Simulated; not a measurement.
## How an unstable Ti3AlC structure lowers its energy

Theory: DFT PBE, scalar-relativistic, plane waves, PAW. Settings: cutoff 420 eV, Γ-centred meshes no coarser than 0.19 Å⁻¹ for metals and 0.3 Å⁻¹ for insulators (2π included), Gaussian smearing.

The start was the tetragonal perovskite type (P4mm, No. 99), relaxed within its symmetry. A cell of 5 atoms (1 times the primitive one) was then disturbed at random, relaxed without symmetry and relaxed once more on a fine mesh. The k mesh leaves about 4 meV/atom of noise in metals.

Before:

```
Ti Al C
1.0
     3.31408    0.00000    0.00000
     0.00000    3.31408    0.00000
     0.00000    0.00000    7.49955
Ti Al C
3 1 1
Direct
  0.50000 0.50000 0.02295
  0.00000 0.50000 0.33044
  0.50000 0.00000 0.33044
  0.50000 0.50000 0.65613
  0.00000 0.00000 0.12003
```

After:

```cif
data_structure
_symmetry_space_group_name_H-M 'I4mm'
_symmetry_Int_Tables_number 107
_cell_length_a 3.5477
_cell_length_b 3.5477
_cell_length_c 11.0708
_cell_angle_alpha 90.000
_cell_angle_beta 90.000
_cell_angle_gamma 90.000
_cell_volume 139.34
loop_
_atom_site_label
_atom_site_type_symbol
_atom_site_symmetry_multiplicity
_atom_site_Wyckoff_symbol
_atom_site_fract_x
_atom_site_fract_y
_atom_site_fract_z
_atom_site_occupancy
Ti1 Ti 2 a 0.50000 0.50000 0.11373 1
Ti2 Ti 4 b 0.00000 0.50000 0.32242 1
Al1 Al 2 a 0.00000 0.00000 0.00925 1
C1 C 2 a 0.00000 0.00000 0.19216 1
```

Task: Is this a distortion of the same structure or a reconstruction, and what lowers the energy?

Result: A reconstruction, from P4mm (No. 99) to I4mm (No. 107). Each Al has on average 8 Ti contacts in place of 5, shorter on average (2.91 → 2.74 Å); Al–C bonds form, at 2.02 Å.

Task: What does it gain?

Result: 382 meV/atom, with the volume going from 16.47 to 13.93 Å³/atom. Against the elements the energy goes from 0.31 to -0.08 eV/atom.

Cost: 4 runs of about 17 core-minutes in all, on Arm Neoverse V2 (shared hosts).